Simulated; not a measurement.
# NaYbSe₂ single point

input.yaml

```yaml
crystal:
  lattice:
    - [4.059062, 0.0, 0.0]
    - [-2.029531, 3.515252, 0.0]
    - [-2.029531, 1.171751, 6.920825]
  atoms:
    - { symbol: Se, position: [0.26, 0.74, 0.78] }
    - { symbol: Se, position: [0.74, 0.26, 0.22] }
    - { symbol: Yb, position: [0.0, 0.0, 0.0] }
    - { symbol: Na, position: [0.5, 0.5, 0.5] }
kpoints:
  mp_grid: { grid: [6, 6, 6], shift: [0, 0, 0] }
  band_path:
    path:
      - [0.0, 0.0, 0.0]
      - [0.0, 0.0, 0.5]
      - [0.62844644, -0.31422322, 0.18577678]
      - [0.68577678, -0.37155356, -0.18577678]
      - [0.5, 0.0, 0.0]
      - [0.0, 0.0, 0.0]
      - [0.68577678, -0.34288839, -0.34288839]
      - [0.65711161, -0.34288839, 0.0]
      - [0.5, -0.5, 0.0]
      - [0.0, 0.0, 0.0]
    npoints: 6
magnetization:
  spin_polarized: false
scf:
  occupations: { method: cold, width: 0.1984 }
  lower_state_search: "off"
  max_iter: 200
hamiltonian:
  pseudopotentials: { kind: paw }
  xc: pbe
basis:
  ecutwfc: 420
  fft_grid_basis: typed
output:
  forces: true
  stress: true
  eigenvalues: true
  bader: true
  populations: true
  elf: true
  write_potential: true
  volumetric_format: npy
  dos:
    e_range: [-12, 8]
    de: 0.05
    projected: { site_lists: { Na: [Na], Se: [Se], Yb: [Yb] } }
checkpoint:
  read: saved_state
```

The saved state is an earlier solution for the same cell, perhaps on another mesh. 

Parts of the output:

```
SCF iter   1: F=—  Δρ=4.49e-3  dr2=7.04e-3
SCF iter   2: F=—  S|Δr|=    0.00e0  Δρ=1.97e-3  dr2=2.11e-3
SCF iter   3: F=—  S|Δr|=    0.00e0  Δρ=5.67e-3  dr2=8.75e-3  recentre
SCF iter   4: F=—  S|Δr|=    0.00e0  Δρ=1.37e-3  dr2=6.72e-4
SCF iter   5: F=—  S|Δr|=    0.00e0  Δρ=6.33e-4  dr2=3.67e-4
SCF iter   6: F=—  S|Δr|=    0.00e0  Δρ=4.78e-4  dr2=1.71e-4
SCF iter   7: F=—  S|Δr|=    0.00e0  Δρ=2.38e-4  dr2=4.20e-5
SCF iter   8: F=—  S|Δr|=    0.00e0  Δρ=6.70e-5  dr2=3.80e-6
SCF iter   9: F=—  S|Δr|=    0.00e0  Δρ=6.29e-5  dr2=4.21e-6
SCF iter  10: F=—  S|Δr|=    0.00e0  Δρ=3.43e-5  dr2=1.07e-6
SCF iter  11: F=-26225.2172 eV  S|Δr|=    0.00e0  Δρ=4.93e-6  dr2=6.75e-9
Free energy (F): -26225.2172 eV
Harris-Foulkes:  -26225.2172 eV  (|F-HF|=2.12e-8)
Internal energy: -26225.4483 eV  (E = F + TS)
E sigma→0 (E₀):  -26225.2942 eV
Entropy (-TS):   0.2311 eV (57.779 meV/atom)
Fermi energy:    7.8864 eV
--- Per-component energies (eV) ---
  E_band       = -966.5750
  E_kinetic    = 725.1194
  E_local      = -13216.1443  (includes V_loc(G=0)·N_el)
  E_nonlocal   = -548.6983
  E_hartree    = 5998.0776
  E_xc         = -417.7389
  E_vxc        = -459.0668  (∫ρ·V_xc dr)
  E_paw        = -11426.7614  (= ΣΔE_a)
  E_vpaw       = 536.0595  (= ΣTr[D̂ρ^β])
  E_aug_tail   = -0.0012  (compensation charges beyond the density's cutoff)
  E_ewald      = -7339.3014
  E_smearing   = 0.2311  (= −TS)
--- Forces (eV/Å), atoms counted from 1 ---
  atom   1  Se     0.0000     0.0000    -0.5278
  atom   2  Se     0.0000     0.0000     0.5278
  atom   3  Yb     0.0000     0.0000     0.0000
  atom   4  Na     0.0000     0.0000     0.0000
--- Stress (GPa, compression-positive) ---
        2.6556       0.0000       0.0000
        0.0000       2.6556       0.0000
        0.0000       0.0000       2.3709
  P = ⅓ Tr σ = 2.5607 GPa (25.607 kbar)
--- Bader charges: 4 sites ---
  site symbol  charge [e]  shift [e]
     0     Se     -1.2085     0.0001
     1     Se     -1.2085     0.0001
     2     Yb      1.5757     0.0002
     3     Na      0.8413     0.0000
```

Origin: a known structure type with other elements, at an estimated volume, so it need not be a known compound. Caveats: no spin polarisation, so a magnetic state may lie lower; the k mesh is coarse if the cell is a metal; wide smearing; f levels without a U or exact exchange are poorly placed.

Cost: the run behind this (4 atoms in its input) took 35 s of wall time on one thread (processor not recorded). The program was a development build.
